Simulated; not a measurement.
```xyz
3
Lattice="0.0000 2.1836 2.1836 2.1836 0.0000 2.1836 2.1836 2.1836 0.0000" Properties=species:S:1:pos:R:3 pbc="T T T"
O     0.0000    0.0000    0.0000
Li    1.0918    1.0918    1.0918
Li    3.2755    3.2755    3.2755
```

RPA correlation and exact exchange on PBE orbitals, hard PAW set made for 700 eV; 4×4×4 mesh, wave cutoff 700 eV, correlation extrapolated to infinite response cutoff from cutoffs up to 280 eV, 12 electrons, all correlated, 143 empty bands, long-wavelength term: optical limit. The band count ends below the top response cutoff.

The cell is then scaled evenly to 1.128 times this volume.

Energy change of the cell: PBE -0.185 eV (mean pressure +11.1 GPa); the Hartree-Fock expression on these orbitals -0.113 eV (mean pressure +6.8 GPa).

Question: What change follows for RPA correlation and the RPA total?

Answer: RPA correlation: -0.028 eV (mean pressure +1.7 GPa). The RPA total: -0.141 eV (mean pressure +8.5 GPa).

This ran on a trial build of the method. The cell is a model at fixed atoms and needn't be the relaxed known crystal. The correlation step scatters with the plane-wave count, here by about 0.01 eV. The mesh is coarse, so these steps aren't converged.
